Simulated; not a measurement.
# CsCl-type ThTe

Level of theory: DFT, PBE, scalar-relativistic, no spin polarisation; plane waves to 420 eV with PAW datasets, Γ-centred 10×10×10 mesh, 0.05 eV Gaussian smearing. The datasets are the program's generated set soft_2.

```yaml
crystal:
  lattice:
    - [3.85034, 0.00000, 0.00000]
    - [0.00000, 3.85034, 0.00000]
    - [0.00000, 0.00000, 3.85034]
  atoms:
    - { symbol: Th, position: [0.00000, 0.00000, 0.00000] }
    - { symbol: Te, position: [0.50000, 0.50000, 0.50000] }
```

The start was a prototype's sites filled with these elements; the Crystallography Open Database holds the compound in this structure.

Path: Γ–X–M–Γ–R–X | R–M, with Γ = (0.000, 0.000, 0.000), X = (0.000, 0.500, 0.000), M = (0.500, 0.500, 0.000), R = (0.500, 0.500, 0.500) in reciprocal vectors of the calculation's cell.

Is it a metal or an insulator, and if it has a gap, where are the band edges on this path?

A metal: bands cross the Fermi level.

Bands as a text map, energy in eV from the Fermi level (dashes), each leg drawn with the same width:
```
  2.57 |** *       *     ******   *   * **     **    
  2.25 |  ******************  *****    *****    *****
  1.93 |         ******* ** * * *********** *********
  1.61 |*********   *   **********     *****     **  
  1.29 |*************************  ******************
  0.96 |   *  ************ *    * *   * ****       **
  0.64 |    **   ***    ***      *    ** **    *     
  0.32 |      ***        *       **        *         
  0.00 |----*-------------*-----*------**-------*----
 -0.32 |                                             
 -0.64 |   *      *      * *   *         *           
 -0.96 |       *** *    * *               **     *   
 -1.29 |  *  **     *       * *                      
 -1.61 | *  *        * *   *                      *  
 -1.93 |****         ***    **                     **
 -2.25 |  **       **   *  **                        
 -2.57 | *  *     *      ** * *         **        *  
 -2.89 |     *****         ** *           **         
 -3.21 |         *             *          *          
 -3.54 |  *       *       *            *         *   
 -3.86 |           **   ** *   ***       *           
 -4.18 |             ***        * *             *  **
 -4.50 |   *           *         *    * *         *  
 -4.82 |            *   * *                    * *   
 -5.14 |    *      *     *        *    *        *    
 -5.46 |                           * ** *     **     
 -5.79 |     *    *                ***   *  ***      
 -6.11 |         *                                   
        Γ      X      M      Γ      R      XR       M
```

A formal count (Th⁴⁺, Te²⁻) leaves 2 electrons a formula unit beyond the anions' closed shells. They go into the bands above the anion p states, which fits the metal found.

These numbers lack spin–orbit coupling.

Run time: a run of the PBE single point behind this (2 atoms in its input) needed 7.9 s of wall time on 2 threads (processor not recorded). Launch command: `dft run input.yaml --threads 2 --pin off --max-ram 2662MiB --backend cpu --events-out ev --progress --plain --runs-dir out`. The program was a development build.
